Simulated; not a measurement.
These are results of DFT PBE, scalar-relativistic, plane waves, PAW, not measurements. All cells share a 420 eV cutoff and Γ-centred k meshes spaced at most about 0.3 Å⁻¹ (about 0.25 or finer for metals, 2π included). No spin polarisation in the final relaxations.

These are static total energies at zero pressure. All come from trial cells, and lower structures may exist.

Problem. Which of these relaxed structures of CaSi3N2 is the lowest in energy?
A.

```xyz
6
Lattice="5.0670 0.0000 0.0000 -2.5335 4.3881 0.0000 0.0000 0.0000 3.3913" Properties=species:S:1:pos:R:3 pbc="T T T"
Ca    0.0000    0.0000    0.0000
Si    2.5335    0.0000    1.6957
Si    1.2667    2.1941    1.6957
Si   -1.2667    2.1941    1.6957
N     0.0000    2.9254    0.0000
N     2.5335    1.4627    0.0000
```

B.

```xyz
12
Lattice="6.8526 0.0000 0.0000 -3.4263 5.9346 0.0000 0.0000 0.0000 7.7279" Properties=species:S:1:pos:R:3 pbc="T T T"
Ca    0.0000    0.0000    0.0000
Ca    0.0000    0.0000    3.8640
Si    0.0000    2.6313    5.7959
Si    1.1475    4.6189    5.7959
Si   -1.1475    4.6189    5.7959
Si    3.4263    3.3033    1.9320
Si    2.2788    1.3157    1.9320
Si    4.5739    1.3157    1.9320
N     3.4263    1.9782    6.3466
N     0.0000    3.9564    1.3813
N     0.0000    3.9564    2.4827
N     3.4263    1.9782    5.2453
```

C.

```xyz
6
Lattice="2.9910 0.0000 0.0000 -1.4955 2.5903 0.0000 0.0000 0.0000 9.1051" Properties=species:S:1:pos:R:3 pbc="T T T"
Ca    0.0000    0.0000    0.0000
Si    0.0000    1.7269    6.4079
Si    1.4955    0.8634    2.6972
Si    0.0000    0.0000    4.5525
N     0.0000    1.7269    1.7949
N     1.4955    0.8634    7.3102
```

D.

```xyz
6
Lattice="2.9942 -5.6777 0.0000 2.9942 5.6777 0.0000 0.0000 0.0000 2.8014" Properties=species:S:1:pos:R:3 pbc="T T T"
Ca    0.0000    0.0000    0.0000
Si    2.9942    0.0000    0.0000
Si    2.9942   -2.9236    1.4007
Si    2.9942    2.9236    1.4007
N     2.9942   -1.1778    1.4007
N     2.9942    1.1778    1.4007
```

Solution. C. It has space group P-3m1 (No. 164); the next, D, with space group Cmmm (No. 65), lies 0.33 eV/atom higher. The shortest distance is 1.95 Å (Si–N) in the lowest and 1.75 Å (Si–N) in the next. The lowest holds Si–Si nets (shortest 2.53 Å); in the next the shortest Si–Si distance is 2.80 Å, near bonding range too.

A magnetic state wasn't ruled out in cells without spin, among them P6_3/mmc. With atoms moved at random, P-3m1 came back. Other cells relaxed within their symmetry can be saddle points. Some candidate types were left out of the draw beforehand, so a known form may be missing.

Cost: 4 of the runs behind this (PBE cell relaxation; inputs of 6 to 12 atoms) needed 66 s to 3.5 min of wall time each, on one thread of Intel Xeon at 2.7 GHz. Launch command: `dft run input.yaml --threads 1 --pin off --max-ram 2560MiB --backend cpu --events-out ev --progress --plain --runs-dir out`. The hosts were shared, and the program was a development build.
